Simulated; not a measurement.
# Structures of NaB2W: which is lowest?

Plane-wave DFT with scalar-relativistic PAW potentials, cutoff 420 eV, Γ-centred meshes chosen by cell and gap, Gaussian smearing with energies taken to zero width. Every cell was relaxed (cell and atoms) in a run of its own, within the symmetry of its start. Functional: PBE.

Relaxed structures (starts from databases or built by putting these elements on another compound's sites):
A. R-3m, 4 atoms in the computed cell, a = 3.281 Å, c = 18.366 Å; sites (symmetry × multiplicity) Na -3m × 3, B 3m × 6, W -3m × 3; start: built
B. Fd-3m, 8 atoms in the computed cell, a = 9.430 Å; sites (symmetry × multiplicity) Na -43m × 8, B .-3m × 16, W -43m × 8; start: built

Problem. Rank them by energy. Could pressure change the order?

Solution.
| structure | group | E − E(lowest) (meV/atom) | V (Å³/atom) | gap on mesh (eV) |
| --- | --- | --- | --- | --- |
| A | R-3m | 0.0 | 14.27 | 0.00 |
| B | Fd-3m | 480 | 26.20 | 0.00 |

A is lowest, 480 meV/atom under B. The lowest is also the densest of these, so pressure wouldn't bring one of the others in at first order. Other structures may lie lower than all of these, and vibrations aren't counted.

Spin-orbit coupling is left out, which matters for the bands of heavy elements.

Of two timed runs behind this (PBE cell relaxation; inputs of 4 to 8 atoms), the shorter needed 31 s of wall time and the longer 1.9 min, on one thread of Arm Neoverse V2. Launch command: `dft run input.yaml --threads 1 --pin off --max-ram 2560MiB --backend cpu --events-out ev --progress --plain --runs-dir out`. The hosts were shared, so the times are rough. The program was a development build.
